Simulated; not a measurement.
## LuSe in the rocksalt structure

Computed with an electronic-structure code (plane waves, PAW, 420 eV cutoff): PBE with spin–orbit coupling, two-component spinors, 10×10×10 k-mesh, Gaussian smearing of 0.05 eV; PAW files: the program's generated set soft_2.

```
Lu Se
1.0
     0.00000    2.81729    2.81729
     2.81729    0.00000    2.81729
     2.81729    2.81729    0.00000
Lu Se
1 1
Direct
  0.50000 0.50000 0.50000
  0.00000 0.00000 0.00000
```

The start was a prototype's sites filled with these elements; the Crystallography Open Database holds the compound in this structure.

The run above is the reference. The same cell was run again with other input settings; several of them aren't fit for production, so the rows show the settings' effect and aren't properties of the material.

| keys changed | outcome | ΔE (meV/atom) | P (GPa) | gap on the mesh (eV) | cell moment (μB) | largest force component (eV/Å) | SCF iterations | rough core-seconds | new warnings |
| --- | --- | --- | --- | --- | --- | --- | --- | --- | --- |
| none (reference) | converged | 0.0 | 0.0 | metal | 0.00 (no moment typed) | 0.000 | – | – | – |
| scf.eigensolver.kind: "davidson"; basis.precision: "f64"; hamiltonian.dispersion: "d3bj" | converged | – | -3.2 | metal | 0.00 (no moment typed) | 0.000 | 10 | 12 | – |
| basis.ecutwfc: 420 → "51.4 Ry"; scf.mixing.preconditioner: "ldos"; scf.eigensolver.kind: "davidson" | converged | -1.0 | 0.0 | metal | 0.00 (no moment typed) | 0.000 | 10 | 23 | – |
| hamiltonian.dispersion: "d4" | converged | – | -2.5 | metal | 0.00 (no moment typed) | 0.000 | 10 | 10 | – |
| scf.convergence.dr2_threshold: 1e-09; hamiltonian.xc: "pbe" → "revpbe" | converged | – | 1.8 | metal | 0.00 (no moment typed) | 0.000 | 13 | 11 | stress scf threshold loose |
| scf.mixing.algorithm: "msr1"; scf.mixing.beta: 0.9; kpoints.mp_grid.grid: [10, 10, 10] → [3, 3, 3] | converged | 46.5 | 2.2 | metal | 0.00 (no moment typed) | 0.000 | 10 | 1.6 | – |
| scf.occupations.width: 0.05 → 0.001; scf.algorithm: "density_mixing" | converged | 0.0 | 0.0 | metal | 0.00 (no moment typed) | 0.000 | 9 | 11 | – |
| scf.initial_density.chi_scale: 0.1; scf.algorithm: "direct_min" | converged | 0.0 | 0.0 | metal | 0.00 (no moment typed) | 0.000 | 8 | 40 | – |

ΔE is the energy with the smearing extrapolated to zero. It is left out where the change alters the Hamiltonian or the spin treatment. The varied runs start from atomic densities (corrected by the program's trained start where that serves), with the default search for lower states unless a row changes it.

(1) What happens with these changes: kpoints.mp_grid.grid: [10, 10, 10] → [3, 3, 3]?

Answer:

(1) outcome converged, ΔE (meV/atom) 46.5, P (GPa) 2.2, gap on the mesh (eV) metal, cell moment (μB) 0.00 (no moment typed), largest force component (eV/Å) 0.000, SCF iterations 9, rough core-seconds 1.4.

The pair part of a dispersion correction pulls inward (a three-body part mostly pushes out), and in metals and ionic crystals with large ions it often overbinds.
